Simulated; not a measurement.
## Kick test of a cell of YSF

It was reached by relaxing an invented guess, and it needn't be the stable form of this composition.

Method: DFT PBE, scalar-relativistic, plane waves, PAW. Plane waves to 420 eV, a k mesh through Γ of 6×6×4 on the computed 6-atom cell and Gaussian smearing (0.02 eV); no spin polarisation.

The cell below (6 atoms, space group P6_3mc (No. 186)) is relaxed within its symmetry.

```
Y S F
1.0
     3.98228    0.00000    0.00000
    -1.99114    3.44876    0.00000
     0.00000    0.00000    8.54208
Y S F
2 2 2
Direct
  0.33333 0.66667 0.87133
  0.66667 0.33333 0.37133
  0.33333 0.66667 0.19561
  0.66667 0.33333 0.69561
  0.00000 0.00000 0.43305
  0.00000 0.00000 0.93305
```

For the test a repeat of it with 12 atoms (edges 3.98, 6.90, 8.54 Å) was strained at random (σ = 1.5 % a component), the atoms were moved at random (σ = 0.10 Å), and all was relaxed again on a coarse 4×2×2 mesh (in the run’s order of axes) with 0.10 eV smearing, with no symmetry imposed.

**Question.** Does it come back?

**Answer.** It returns, within 1 meV/atom of the unmoved cell on that mesh and with the same symmetry when read at 0.1 Å (Cc at 0.01 Å, so small strains and shifts remain). No instability shows in this cell; modes of other wave vectors, which need another repeat, aren't tested.

Wall time of the runs, where recorded: PBE single point (12 atoms), 9.2 s; PBE cell relaxation (2 runs, 6 to 12 atoms), 19 to 62 s each. They ran on one thread of Arm Neoverse V2. The times give a sense of scale, and aren't a controlled comparison. The hosts were shared, and the program was a development build.
